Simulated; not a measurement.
The calculation used an electronic-structure code, DFT PBE, scalar-relativistic, plane waves, PAW. All cells share a 420 eV cutoff and Γ-centred k meshes spaced at most about 0.3 Å⁻¹ (about 0.25 or finer for metals, 2π included). No spin polarisation.

All energies are static (0 K, no zero-point motion).

Compare these two cells of Si3Sn4, each relaxed at this level.

A.

```
CELL_PARAMETERS angstrom
3.98110 0.00000 0.00000
-1.99055 3.44774 0.00000
0.00000 0.00000 12.40773
ATOMIC_POSITIONS crystal
Si 0.00000 0.00000 0.22110
Si 0.00000 0.00000 0.77890
Si 0.00000 0.00000 0.50000
Sn 0.33333 0.66667 0.36550
Sn 0.66667 0.33333 0.63450
Sn 0.66667 0.33333 0.90325
Sn 0.33333 0.66667 0.09675
```

B.

```
CELL_PARAMETERS angstrom
5.48139 0.00000 0.00000
-2.74070 4.74702 0.00000
0.00000 0.00000 6.08599
ATOMIC_POSITIONS crystal
Si 0.00000 0.50000 0.00000
Si 0.50000 0.00000 0.00000
Si 0.50000 0.50000 0.00000
Sn 0.00000 0.00000 0.24893
Sn 0.00000 0.00000 0.75107
Sn 0.33333 0.66667 0.50000
Sn 0.66667 0.33333 0.50000
```

Task: Which form is favoured at zero pressure, and by what margin per atom?

Result: A is lower, by 63 meV/atom. A has space group P-3m1 (No. 164), 24.3 Å³/atom and no gap on its mesh; B has space group P6/mmm (No. 191), 22.6 Å³/atom and no gap. Counting Si atoms around Sn (those within 1.25 times the shortest such distance or 1.15 times the sum of covalent radii; the shortest distance is added where it is long for a bond; a slash parts the counts of unlike sites), A has Sn 3/6 and B has Sn 6 from 3.1 Å/6 from 3.4 Å. The lower one is the more open, so pressure narrows the difference. Even the lower one lies +0.33 eV/atom against the reference forms of the elements (uncorrected), so neither is stable at this level. Both come from invented guesses. The lowest form computed isn't among them: it has space group C2 (No. 5), 25.7 Å³/atom and lies 55 meV/atom below the best shown.

Cells relaxed within their symmetry can be saddle points. Some types were kept out of the candidates beforehand, so the set may lack a known form.
